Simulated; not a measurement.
This VS structure is the end of a relaxation. It comes from a database structure that was distorted and then relaxed.

These are results of DFT PBE, scalar-relativistic, plane waves, PAW, not measurements. Cutoff 420 eV, Γ-centred mesh, Gaussian smearing, no spin polarisation.

```xyz
8
Lattice="5.8323 0.0000 0.0000 0.0000 3.2087 0.0000 0.0000 0.0000 5.7980" Properties=species:S:1:pos:R:3 pbc="T T T"
V     0.0684    0.8022    1.7663
V     5.7639    2.4065    4.0317
V     2.9846    0.8022    1.1327
V     2.8477    2.4065    4.6653
S     4.1860    0.8022    3.3407
S     4.5624    2.4065    0.4417
S     1.6463    2.4065    2.4573
S     1.2699    0.8022    5.3563
```

Energies over the elements count from the elements' standard structures at the same level, with no fitted energy shifts.

(1) What space group does it have?

(2) What is its formation energy per atom?

(3) Is it a metal?

Answers

(1) Pnma (No. 62), the MnP type. Conventional cell: a = 5.832 Å, b = 3.209 Å, c = 5.798 Å. V has 6 S at 2.33–2.51 Å and 2 V at 2.78 Å; S is surrounded by 6 V at 2.33–2.51 Å.

(2) −0.91 eV/atom. Whether it is stable depends on the other phases of the system, which aren't compared here.

(3) Yes, bands cross the Fermi level on the 8×12×8 mesh.

The last run used an 8×12×8 mesh (in the run's order of axes) for its 8-atom cell and Gaussian smearing of 0.10 eV. No Hubbard U is applied to the 3d shell of V. The reference form of S is held partly by dispersion forces, which this level lacks. Trial moments died out on the coarse mesh, so the last step has no spin; another magnetic start might hold. This cell was reached by moving the atoms of another relaxed cell at random and relaxing again, last within the group found; it had no such test of its own.

Timing: 4 of the runs behind this (inputs of 8 atoms; 1 unconverged or failed) lasted 15 s to 4.5 min of wall time each, on one thread of Intel Xeon Platinum 8259CL (Skylake/Cascade Lake). Of these: PBE single point (2 runs), 15 to 59 s each; PBE cell relaxation, 4.5 min. Launch command: `dft run input.yaml --threads 1 --pin off --max-ram 2560MiB --backend cpu --events-out ev --progress --plain --runs-dir out`. This isn't a like-for-like benchmark. The hosts were shared, so the times are rough. The program was a development build.
